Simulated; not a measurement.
## ZnGa2Te4, a known structure type with other elements, at an estimated volume

```yaml
crystal:
  lattice:
    - [0.00000, 5.96571, 0.00000]
    - [5.96571, 0.00000, 0.00000]
    - [2.98286, 2.98286, -5.78164]
  atoms:
    - { symbol: Zn, position: [0.00000, 0.00000, 0.00000] }
    - { symbol: Ga, position: [0.75000, 0.25000, 0.50000] }
    - { symbol: Ga, position: [0.50000, 0.50000, 0.00000] }
    - { symbol: Te, position: [0.39500, 0.40500, 0.73000] }
    - { symbol: Te, position: [0.59500, 0.12500, 0.27000] }
    - { symbol: Te, position: [0.87500, 0.86500, 0.73000] }
    - { symbol: Te, position: [0.13500, 0.60500, 0.27000] }
```

Single point with r2SCAN, no spin polarisation. Cutoff 500 eV, PAW datasets, 5×5×5 Γ-centred k mesh, fermi-dirac filling (width 0.1 eV).

Charges: Bader charges in e: Zn +0.60, Ga +0.71, Te -0.50. In the mean Ga gives up most and Te takes most.
Band edges: Within 0.7 eV of the edges, the states project mainly on Te p (91 %) below the gap and on Te p (35 %), Ga s (21 %) and Zn s (14 %) above it.
Electronic structure: The gap is 1.65 eV, indirect (the least direct gap found is 1.81 eV).
Formation energy: -0.41 eV an atom against the elements' usual phases (free molecules for gases, crystals otherwise, with no correction for O₂ or N₂), so it is bound against them; other compounds may still compete. Relaxing would lower it.

Origin: a known structure type with other elements, at an estimated volume, so it need not be a known compound. Caveats: no spin-orbit coupling, which can shift this gap by tenths of an eV; the mesh misses a band edge that the path finds.

Time and hardware: the run behind this (7 atoms in its input) took 2 min of wall time on one thread (processor not recorded). The program was a development build.
